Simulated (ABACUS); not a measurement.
Write the native input for ABACUS 3.10.1 that does the following.

```yaml
Task: single point
Functional: BLYP
Potentials_or_basis: SG15 ONCV 1.2 PBE
Cutoff: 1184 eV
Density_cutoff: 4735 eV
Basis: plane waves
k_mesh: 9 × 9 × 1
Occupations: fermi-dirac, width 0.05 eV
Spin: no spin polarisation
Radial_cutoff_of_the_potentials_pseudo_rcut: 7 bohr
SCF_threshold_on_the_density: 1e-08
Max_SCF_steps: 100
Eigensolver: dav
Mixing: broyden
Mixing_share: 0.3
Symmetry_key: 1
Bands: 24
Mixing_history: 12
Dipole_correction: yes
```

The system is TaSe2, a sheet with vacuum.

```
Ta Se
1.0
     3.47173    0.00000    0.00000
    -1.73586    3.00660    0.00000
     0.00000    0.00000   30.33619
Ta Se
1 2
Direct
  0.66667 0.33333 0.30061
  0.33333 0.66667 0.35584
  0.33333 0.66667 0.24537
```

The cell was built by a generator and needn't be a form met in nature.

The input as run:

INPUT

```
INPUT_PARAMETERS
suffix              TaSe2
calculation         scf
basis_type          pw
pseudo_dir          ./
symmetry            1
dft_functional      GGA_X_B88+GGA_C_LYP
ecutwfc             87
pseudo_rcut         7
nspin               1
nbands              24
ks_solver           dav
smearing_method     fd
smearing_sigma      0.00367493
scf_thr             1e-08
scf_nmax            100
mixing_type         broyden
mixing_beta         0.3
cal_force           1
mixing_ndim         12
efield_flag         1
dip_cor_flag        1
efield_dir          2
efield_pos_max      0.97
efield_pos_dec      0.06
efield_amp          0
kpar                4
```

STRU

```
ATOMIC_SPECIES
Ta 180.9479 Ta_ONCV_PBE-1.2.upf
Se 78.9710 Se_ONCV_PBE-1.2.upf

LATTICE_CONSTANT
1.8897261246

LATTICE_VECTORS
3.4717300000 0.0000000000 0.0000000000
-1.7358600000 3.0066000000 0.0000000000
0.0000000000 0.0000000000 30.3361900000

ATOMIC_POSITIONS
Direct

Ta
0.0
1
0.6666700000 0.3333300000 0.3006100000 1 1 1

Se
0.0
2
0.3333300000 0.6666700000 0.3558400000 1 1 1
0.3333300000 0.6666700000 0.2453700000 1 1 1
```

KPT

```
K_POINTS
0
Gamma
9 9 1 0 0 0
```

Potentials or basis: SG15 ONCV 1.2 PBE, plane waves.

The run is started by

```bash
$ OMP_NUM_THREADS=1 mpirun -np 4 abacus > log
```

Results of the run:

```
Largest force          : 0.208 eV/Å
Band gap on the k mesh : none (metal or under the smearing width)
```

Caveat: the potentials were made for another functional, which shifts forces and pressure.

Run time: 4 min on 4 MPI ranks on Intel(R) Xeon(R) Platinum 8488C (Sapphire Rapids), on a shared host, peak memory 2.3 GiB a rank.
